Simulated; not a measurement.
All cells: G0W0@PBE, full frequency by contour deformation, all-electron datasets in plane waves (scalar-relativistic, Gaussian nuclei); response cutoff 200 eV, empty bands to 200 eV, primitive cells on a 4×4×4 mesh, no spin-orbit coupling. Band edges are those of the mesh. The mesh is coarse, the sums aren't at the basis limit and many cells are compressed or hypothetical, so the values aren't those of the ambient crystals.

Problem. Which cell has the G0W0 gap between the Kohn-Sham band edges equal to 5.85 eV?
A. NaI (Fm-3m), 2 atoms, 21.5 Å³ an atom
B. SnO₂ (Fm-3m), 3 atoms, 9.6 Å³ an atom
C. BaS (Fm-3m), 2 atoms, 31.6 Å³ an atom
D. TlCl (Pm-3m), 2 atoms, 27.4 Å³ an atom
E. KBr (Fm-3m), 2 atoms, 34.6 Å³ an atom

Solution. A. The others: BaS 3.46 eV, KBr 7.15 eV, SnO2 2.92 eV, TlCl 3.15 eV.

Model cells at fixed atoms, which needn't be the relaxed known crystals.
